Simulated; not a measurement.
The cell is an ordered 4-atom cell of InGaBi2 on the zincblende lattice (P-4m2); cell and atoms were relaxed with r2SCAN. It is tetragonal, P-4m2 (No. 115); conventional cell a = 4.644 Å, c = 6.546 Å, 35.29 Å³ an atom. Ga is surrounded by 4 Bi at 2.78 Å; Bi is surrounded by 2 Ga at 2.78 Å and 2 In at 2.90 Å; In is surrounded by 4 Bi at 2.90 Å.

The questions ask for values computed with an electronic-structure code on this geometry. The calculation is non-magnetic, and the structure need not be a phase that has been made.

**Question.** Is there a gap with r2SCAN, and of what kind?

**Answer.** r2SCAN gives no gap: the lowest nominally empty band dips 0.29 eV below the top of the last filled one (its bottom at R, the top at Γ), so the cell is a metal or semimetal at this level.

**Question.** What does PBE give for the gap (6×6×4 mesh)?

**Answer.** PBE gives no gap: the lowest nominally empty band dips 0.49 eV below the top of the last filled one (its bottom at R, the top at Γ), so the cell is a metal or semimetal at this level.

**Question.** What does PBE+SOC give for the gap (6×6×4 mesh)?

**Answer.** PBE+SOC gives no gap: the lowest nominally empty band dips 0.89 eV below the top of the last filled one (its bottom at R, the top at Γ), so the cell is a metal or semimetal at this level. Spin-orbit coupling itself accounts for -0.40 eV.

Only the levels marked +SOC include spin-orbit coupling.

Run times: 5 timed runs behind this (inputs of 4 atoms) took 17 to 89 s of wall time each (median 43 s), on 2 threads (processor not recorded). Of these: PBE band structure, 17 s; r2SCAN single point, 19 s; PBE relaxation, 43 s; r2SCAN relaxation, 89 s. This isn't a like-for-like benchmark. The program was a development build.
